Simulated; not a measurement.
Suppose Zr2F3 takes space group P6/mmm (No. 191), with Zr on 2c; F on 2d and 1a.

All numbers below come from DFT PBE, scalar-relativistic, plane waves, PAW. Cutoff 420 eV, Γ-centred mesh, Gaussian smearing, no spin polarisation.

The zero of energy is the elements' standard structures at the same level (F₂ as a molecule); no fitted shifts are applied.

Q: Give the relaxed lattice parameters and positions.

A:

Space group P6/mmm (No. 191). a = 5.214 Å, b = 5.214 Å, c = 4.183 Å, α = 90.00°, β = 90.00°, γ = 120.00°
| atom | site | symmetry | x | y | z |
| --- | --- | --- | --- | --- | --- |
| Zr | 2c | -6m2 | 0.3333 | 0.6667 | 0.0000 |
| F | 2d | -6m2 | 0.3333 | 0.6667 | 0.5000 |
| F | 1a | 6/mmm | 0.0000 | 0.0000 | 0.0000 |

Around Zr lie 2 F at 2.09 Å, 3 F at 3.01 Å and 3 Zr at 3.01 Å; F on a site of symmetry -6m2 has 2 Zr at 2.09 Å; F on a site of symmetry 6/mmm is surrounded by 6 Zr at 3.01 Å. Another local minimum with the same sites may exist.

Q: And its energy and gap?

A: The energy over the elements is −1.82 eV/atom and the gap on the 12×12×10 mesh of the 5-atom cell is 0 eV (a metal).

The last run used Gaussian smearing of 0.10 eV. An odd number of electrons in the primitive cell allows no gap without spin; a larger cell or a magnetic state could open one. The cell is a metal run without spin, though a test with spin on the coarse mesh kept 0.8 μB a cell, so a magnetic state probably lies lower. A structure relaxed within its symmetry needn't be a true minimum. Another cell of Zr2F3 relaxed alike, in P-3m1, lies 0.43 eV/atom lower, so this cell isn't the stable form at this level.

Wall-clock times with 5 atoms in the input, where recorded: PBE single point (2 runs), 6.7 to 35 s each; PBE cell relaxation (3 runs), 1.9 to 3.4 min each. They ran on one thread of Intel Xeon at 2.5 GHz (Skylake/Cascade Lake). Launch command: `dft run input.yaml --threads 1 --pin off --max-ram 2560MiB --backend cpu --events-out ev --progress --plain --runs-dir out`. Each time covers all that its run computed. The hosts were shared, so the times are rough. The program was a development build.
